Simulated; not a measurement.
**Lattice dynamics at Γ of CuI (wurtzite)**

Perturbation theory with PBEsol on the PBEsol cell, ground state and force constants on a 6×6×4 mesh. The calculation is spin-unpolarised, and the structure need not be a phase that has been made.

It is hexagonal, P6_3mc (No. 186); a = 4.188 Å, c = 6.897 Å in the conventional setting, 26.18 Å³ an atom. Around Cu lie 4 I at 2.57 Å; around I lie 4 Cu at 2.57 Å.

```
Cu I
1.0
     4.18765    0.00000    0.00000
    -2.09383    3.62661    0.00000
     0.00000    0.00000    6.89667
Cu I
2 2
Direct
  0.33333 0.66667 0.00128
  0.66667 0.33333 0.50128
  0.33333 0.66667 0.37372
  0.66667 0.33333 0.87372
```

Optical modes without the longitudinal term:
```json
{"ω (cm⁻¹)": "37", "degeneracy": "2", "IR intensity, summed over the level ((D/Å)²/amu)": "0.00"}
{"ω (cm⁻¹)": "115", "degeneracy": "1", "IR intensity, summed over the level ((D/Å)²/amu)": "0.00"}
{"ω (cm⁻¹)": "147", "degeneracy": "2", "IR intensity, summed over the level ((D/Å)²/amu)": "1.86"}
{"ω (cm⁻¹)": "147", "degeneracy": "2", "IR intensity, summed over the level ((D/Å)²/amu)": "0.00"}
{"ω (cm⁻¹)": "148", "degeneracy": "1", "IR intensity, summed over the level ((D/Å)²/amu)": "1.05"}
{"ω (cm⁻¹)": "154", "degeneracy": "1", "IR intensity, summed over the level ((D/Å)²/amu)": "0.00"}
```

The zone-centre optical frequencies run from 37 to 154 cm⁻¹, none imaginary (the rest of the zone wasn't tested). With the long-range field the highest mode reaches 158 cm⁻¹. The program warns that the force constants, and all that is formed from them, aren't settled on this k mesh. Of the real levels 2 are infrared active, the strongest at 147 cm⁻¹.

ε∞: 6.50 along x and y, 6.64 along z. With the ions relaxed, ε⁰ is 7.4 along x and y, 7.6 along z. Born charges, averaged over directions: Cu +0.94, I -0.94 e.

For comparison, on the r2SCAN cell the mean ε∞ is 6.28 with PBE (ground state on 6×6×4; least gap 1.21 eV).

Spin-orbit coupling is left out, which matters wherever the heavy atoms make up the band edges.

Run times: 6 timed runs behind this needed 31 s to 6.7 min of wall time each (median 70 s), on 2 threads (processor not recorded). Among them: PBE relaxation (4 atoms), 31 s; PBEsol relaxation (4 atoms), 38 s; PBE band structure (4 atoms), 44 s; r2SCAN relaxation (4 atoms), 95 s; PBEsol phonon run, 6.7 min. The times give a sense of scale, and aren't a controlled comparison. The program was a development build.
